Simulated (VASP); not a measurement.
Runs of VASP 6.6.1 on TePd. It takes space group F-43m (No. 216, cubic). Conventional cell: a = 6.051 Å, b = 6.051 Å, c = 6.051 Å, α = 90.00°, β = 90.00°, γ = 90.00°. Pd (site symmetry -43m) has 4 Te at 2.62 Å as nearest neighbours. Te (site symmetry -43m) has 4 Pd at 2.62 Å as nearest neighbours. Measurements of this composition are mostly on another form, of space group No. 194.

| task | level | potentials or basis | cell | gap on the mesh (eV) | pressure (GPa) |
| --- | --- | --- | --- | --- | --- |
| electric field gradients | PBE | VASP PAW PBE potentials, release 64 (Pd, Te) | atom 1 (Pd) moved by [0.03, 0.0, 0.0] A, crystal datasets | none | -0.1 |
| single point | PBEsol | VASP PAW PBE potentials, release 64 (Pd, Te) | as given | none | (a) |
| single point | LDA | VASP PAW LDA potentials, release 64 (Pd, Te) | as given | none | -5.6 |
| electric field gradients | PBE | VASP PAW PBE potentials, release 64 (Pd, Te) | z stretched by -1 % at fixed volume, crystal datasets | none | -0.2 |

Alike in all rows: no spin polarisation; k mesh 11 × 11 × 11; cutoff (eV) 520; smearing fermi-dirac 0.08 eV.

Fill in the values left out.

(a) -3.7.

Caveats: the PAW data sets were made with another functional, which shifts forces and pressure a little (some runs).

A k mesh can miss the band edges, and the runs leave out spin-orbit coupling on Pd, Te.

A gap of «none» marks a metal or a gap under the smearing width.

Not every run made on this cell is shown here.

Timing: 4 timed runs behind this (inputs of 2 atoms) needed 12 to 68 s of wall time each, on one MPI rank of Intel Xeon 6975P-C (Granite Rapids) or Intel Xeon Platinum 8559C (Emerald Rapids). Of these: LDA single point, 12 s; PBEsol single point, 16 s. Launch command: `mpirun -np 1 vasp_std > vasp.out`. Each time covers all that its run computed. The hosts were shared with other jobs.
